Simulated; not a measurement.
BaO (CsCl type), relaxed with r2SCAN in a PAW code. The symmetry is Pm-3m (No. 221, cubic); conventional cell a = 3.319 Å, 18.28 Å³ an atom. Ba has 8 O at 2.87 Å; O has 8 Ba at 2.87 Å.

The axes x, y and z are those of this cell:
```yaml
crystal:
  lattice:
    - [3.31891, 0.00000, 0.00000]
    - [0.00000, 3.31891, 0.00000]
    - [0.00000, 0.00000, 3.31891]
  atoms:
    - { symbol: Ba, position: [0.00000, 0.00000, 0.00000] }
    - { symbol: O, position: [0.50000, 0.50000, 0.50000] }
```

Unstrained: PBE gives a direct gap of 1.858 eV at Γ. r2SCAN gives a direct gap of 2.275 eV at Γ. With HSE06 the gap is 3.175 eV and direct, at Γ. Meshes: PBE 8×8×8, r2SCAN 8×8×8, HSE06 6×6×6. Strains are changes of length per length. After each strain the atoms were relaxed again with r2SCAN within the symmetry that the strain leaves, so tilts or polar shifts that break it weren't tested; points keep the names that they have in the unstrained zone. Simulation only: spin-unpolarised, and no claim that this is the phase found in nature.

**Question.** Estimate what uniaxial +3.95 % along [111], other directions held does to the gap.

**Answer.** PBE: the gap goes from 1.858 to 1.880 eV (+0.022 eV); with r2SCAN the top three valence levels at Γ, degenerate before, become 2+1 from the top over 53 meV. r2SCAN: the gap goes from 2.275 to 2.288 eV (+0.013 eV). HSE06: the gap goes from 3.175 to 3.194 eV (+0.019 eV). The r2SCAN energy rises by 6.3 meV an atom.

**Question.** Apply uniaxial -5.21 % along x, other directions held. How far does the gap move, against the unstrained cell?

**Answer.** PBE: the gap goes from 1.858 to 1.608 eV (-0.250 eV); with r2SCAN the top three valence levels at Γ, degenerate before, become 1+2 from the top over 258 meV. r2SCAN: the gap goes from 2.275 to 2.036 eV (-0.239 eV). HSE06: the gap goes from 3.175 to 2.939 eV (-0.236 eV). The r2SCAN energy rises by 42.4 meV an atom.

**Question.** Estimate what uniaxial +2.69 % along z, other directions held does to the gap.

**Answer.** PBE: the gap goes from 1.858 to 1.816 eV (-0.042 eV); with r2SCAN the top three valence levels at Γ, degenerate before, become 2+1 from the top over 116 meV. r2SCAN: the gap goes from 2.275 to 2.226 eV (-0.049 eV). HSE06: the gap goes from 3.175 to 3.133 eV (-0.042 eV). The r2SCAN energy rises by 9.8 meV an atom.

The runs are scalar-relativistic, without spin-orbit coupling.

The meshes of the hybrids are coarse, so their gaps aren't converged to the digits shown.

The splittings at Γ are without spin-orbit coupling, which regroups them where it is of like size or larger.

Timing: 15 timed runs behind this (inputs of 2 atoms) took 1.6 s to 2.5 min of wall time each (median 6.6 s), on 2 to 4 threads of Arm Neoverse N1 (where recorded). Of these: PBE single point (3 runs), 1.6 s each on 4 threads; r2SCAN single point (4 runs), 3.6 to 6.6 s each on 2 to 4 threads; PBE band structure, 4.6 s on 2 threads; PBE relaxation, 20 s on 2 threads; r2SCAN relaxation, 24 s on 2 threads; HSE06 single point (4 runs), 42 s to 2.5 min each on 2 to 4 threads. Launch command of the longest: `dft run input.yaml --threads 2 --pin off --max-ram 2211MiB --backend cpu --events-out ev --progress --plain --runs-dir out`. This isn't a like-for-like benchmark. Some hosts were shared with other jobs. The program was a development build.
